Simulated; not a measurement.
The elements of this relaxed trial crystal are hidden behind letters.

```
lattice vectors (Å)
   7.2537    0.0000    0.0000
   0.0000    3.3541    0.0000
   0.0000    0.0000    8.9050
fractional positions
X 0.1608 0.7500 0.9428
X 0.3392 0.2500 0.4428
X 0.6608 0.7500 0.5572
X 0.8392 0.2500 0.0572
X 0.4974 0.7500 0.1690
X 0.9974 0.7500 0.3310
X 0.0026 0.2500 0.6690
X 0.5026 0.2500 0.8310
Z 0.2949 0.7500 0.6654
Z 0.2051 0.2500 0.1654
Z 0.7949 0.7500 0.8346
Z 0.7051 0.2500 0.3346
```

Level of theory: DFT PBE, scalar-relativistic, plane waves, PAW. Cutoff 420 eV, Γ-centred 4×10×4 mesh (12-atom cell), Gaussian smearing of 0.10 eV, no spin polarisation.

```
Space group                                : Pnma (No. 62)
Conventional cell                          : a = 7.254 Å, b = 3.354 Å, c = 8.905 Å
Volume per atom                            : 18.05 Å³
Density                                    : 11.93 g/cm³
Formation energy                           : −0.90 eV/atom
Gap on the 4×10×4 mesh of the 12-atom cell : 0 eV (a metal)
```

Energies are uncorrected and count from the elements' standard states at the same level.

Question: X is a d-block element of period 6 and Z is a p-block element of period 3. Which elements are they?

Answer: X = Hf, Z = S, so the formula is Hf2S. Density times volume gives a mean mass of 11.93 × 18.05/1.6605 = 129.7 u per atom, and this set has 129.7 u. Hf on its first site is surrounded by 3 S at 2.62–2.65 Å, 1 S at 2.82 Å, 9 Hf at 3.05–3.35 Å and 1 Hf at 3.65 Å; around Hf on its second site lie 4 S at 2.69–2.70 Å, 9 Hf at 3.15–3.45 Å and 1 Hf at 3.65 Å; around S lie 8 Hf at 2.62–2.82 Å. Other sets within the hints have nearly the same mass, so mass alone doesn't settle it; this one was computed.

Spin–orbit coupling, which can matter for Hf, is left out. Symmetry constrained the relaxation, so the result can be a saddle point. Another cell of the same search, in P6_3/mmc, lies 125 meV/atom lower, so this cell isn't the stable form at this level.

Run times: 3 of the runs behind this (PBE cell relaxation; inputs of 6 to 12 atoms) took 2.9 to 14 min of wall time each, on one thread of Arm Neoverse V1. Launch command: `dft run input.yaml --threads 1 --pin off --max-ram 2560MiB --backend cpu --events-out ev --progress --plain --runs-dir out`. The hosts were shared, so the times are rough. The program was a development build.
